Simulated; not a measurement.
Formation energy of Mg2Ge (begun as CdCl2 type, now Fm-3m)

```
Ge Mg
1.0
     2.27057   -1.31092    3.70739
     0.00000    2.62183    3.70739
    -2.27057   -1.31092    3.70739
Ge Mg
1 2
Direct
  0.00000 0.00000 0.00000
  0.24999 0.24999 0.24999
  0.75001 0.75001 0.75001
```

The cell comes from a relaxation on PAW files under the same functional, begun from a prototype that needn't be the stable phase.

All numbers are PBE results (scalar-relativistic) from the program, with a Γ-centred 12×12×12 k mesh, Fermi–Dirac smearing of 0.05 eV, no spin polarisation. Methods: LAPW: all electrons, basis error target 0.5 meV/atom; PAW: frozen-core files, cutoff 420 eV.

The elements are taken as Ge diamond, Mg hcp, each relaxed on PAW files under the same functional and computed by the same method as the compound; zero-point and thermal terms are left out.

(1) Give the formation energy by each method, with the residual pressure at this cell and the LAPW gap.

(2) Give the LAPW value for one formula unit in kJ/mol.

(3) How does the cell move when LAPW relaxes it further?

(4) What Bader charges does the PAW density give?

Answers

(1) 

```
method  ΔE(formation) (eV/atom)  P at this cell (GPa)  gap (eV)
  LAPW                   -0.276                 -0.01      0.17
   PAW                   -0.276                  0.00         –
```

(2) -0.276 eV/atom × 3 atoms × 96.485 kJ/(mol·eV) = -79.9 kJ/mol, at zero temperature and without zero-point motion.

(3) It takes no step: the LAPW pressure of -0.01 GPa and the forces already lie within the run's tolerances.

(4) Ge1 -2.93 e, Mg2 +1.47 e.

Cost: 3 timed runs behind this (inputs of 3 atoms) needed 39 to 77 s of wall time each, on one thread of Arm Neoverse V1. Launch command: `dft run input.yaml --threads 1 --pin off --max-ram 3072MiB --backend cpu --events-out ev --progress --plain --runs-dir out`. The hosts were shared, and the program was a development build.
